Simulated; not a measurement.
Method: DFT PBE, scalar-relativistic, plane waves, PAW, and for the lanthanide a 4f-in-core norm-conserving potential. All cells share a 690 eV cutoff and Γ-centred k meshes spaced about 0.3 Å⁻¹ or finer (0.25 for metals, 2π included). No spin polarisation.

Temperature and zero-point effects are left out.

Two forms of HoSiI₄ were relaxed alike.

A.

```xyz
6
Lattice="4.0811 0.0000 0.0000 -2.0405 3.5343 0.0000 0.0000 0.0000 16.3138" Properties=species:S:1:pos:R:3 pbc="T T T"
Ho    2.0405    1.1781    8.1569
Si    2.0405    1.1781    0.0000
I     0.0000    2.3562   10.1317
I     0.0000    0.0000   14.4208
I     0.0000    0.0000    1.8930
I     0.0000    2.3562    6.1821
```

B.

```xyz
6
Lattice="8.0988 0.0000 0.0000 0.0000 4.2969 0.0000 -3.8482 0.0000 7.7753" Properties=species:S:1:pos:R:3 pbc="T T T"
Ho    2.1253    2.1484    3.8877
Si    0.0000    0.0000    0.0000
I     3.4937    0.0000    2.2546
I     4.5391    2.1484    5.7683
I    -0.2885    2.1484    2.0071
I     0.7570    0.0000    5.5207
```

**Question.** Which form is favoured at zero pressure, and by what margin per atom?

**Answer.** B is lower, by 43 meV/atom. A has space group P-6m2 (No. 187), 39.2 Å³/atom and no gap on its mesh; B has space group P2/m (No. 10), 45.1 Å³/atom and no gap. Counting I or Si atoms around Ho (for each partner element, those within 1.25 times its shortest distance or 1.15 times the sum of covalent radii, where it is the nearest in units of that sum or under 1.3), A and B both have Ho 6. Both come from trial cells of a structure search.

No dispersion correction is applied, so the spacing and binding between layers, chains or molecules are poorly described (P-6m2, P2/m), and this can change margins and order among such cells. These runs have no spin–orbit coupling, which can matter for I. In P-6m2, P2/m an odd number of valence electrons (the lanthanide is held trivalent, its 4f shell in the core) allows no gap without spin; another valence of the lanthanide, a larger cell or a magnetic state could open one. Cells relaxed within their symmetry can be saddle points.

The lanthanide is trivalent by construction, without f bands, f moments or other valences.

Of two of the runs behind this (PBE cell relaxation; inputs of 6 atoms), the shorter took 7.8 min of wall time and the longer 18 min, on 1 to 4 threads of Intel Xeon at 2.5 GHz (Skylake/Cascade Lake). Launch command of the longer: `dft run input.yaml --threads 1 --pin off --max-ram 2816MiB --backend cpu --events-out ev --progress --plain --runs-dir out`. The hosts were shared, and the program was a development build.
